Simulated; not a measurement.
**How far is this Al2O3 from the hull?**

Level of theory: DFT PBE, scalar-relativistic, plane waves, PAW. Settings: cutoff 420 eV, Γ-centred meshes spaced at most about 0.3 Å⁻¹ (2π included), Gaussian smearing. No spin polarisation.

The zero of energy is the elements' standard structures at the same level (O₂ as a molecule); no fitted shifts are applied.

All energies are static (0 K, no zero-point motion).

The competitors are the elements and 4 reference phases of this chemical system (from databases or known types: Al11O18, Al2O, Al2O3, AlO2), relaxed at the same level; some compounds that the Crystallography Open Database lists (AlO) aren't among them, so the margin is a lower bound.

The candidate was reached from: 3-connected net, bridging atoms on its edges.

```yaml
crystal:
  lattice:
    - [-7.48076, 7.48076, 4.50392]
    - [7.48076, -7.48076, 4.50392]
    - [7.48076, 7.48076, -4.50392]
  atoms:
    - { symbol: Al, position: [0.89292, 0.04212, 0.85080] }
    - { symbol: Al, position: [0.19132, 0.04212, 0.14920] }
    - { symbol: Al, position: [0.79212, 0.44132, 0.64920] }
    - { symbol: Al, position: [0.79212, 0.14292, 0.35080] }
    - { symbol: Al, position: [0.55868, 0.20788, 0.35080] }
    - { symbol: Al, position: [0.85708, 0.20788, 0.64920] }
    - { symbol: Al, position: [0.95788, 0.80868, 0.85080] }
    - { symbol: Al, position: [0.95788, 0.10708, 0.14920] }
    - { symbol: O, position: [0.87500, 0.12500, 0.75000] }
    - { symbol: O, position: [0.90221, 0.90221, 0.80442] }
    - { symbol: O, position: [0.90221, 0.09779, 0.00000] }
    - { symbol: O, position: [0.37500, 0.12500, 0.25000] }
    - { symbol: O, position: [0.09779, 0.90221, 0.00000] }
    - { symbol: O, position: [0.09779, 0.09779, 0.19558] }
    - { symbol: O, position: [0.65221, 0.34779, 0.50000] }
    - { symbol: O, position: [0.84779, 0.34779, 0.69558] }
    - { symbol: O, position: [0.87500, 0.62500, 0.75000] }
    - { symbol: O, position: [0.65221, 0.15221, 0.30442] }
    - { symbol: O, position: [0.84779, 0.15221, 0.50000] }
    - { symbol: O, position: [0.87500, 0.12500, 0.25000] }
```

Question: Where does it stand against these competitors?

Answer: Not the lowest form: another structure of the same formula lies lower. Its formation energy is -2.393 eV/atom. The lowest competing phase at this composition is this:

```
phase     space group             source  share of atoms  ΔE_f (eV/atom)
Al2O3  R-3c (No. 167)  Materials Project          1.0000          -2.978
```

The candidate lies 0.59 eV/atom above this phase. Its margin to the true hull is at least that. The candidate matches no cell in the subsets of the Crystallography Open Database and the Materials Project at hand. A phase this far over the hull is unlikely to be made.
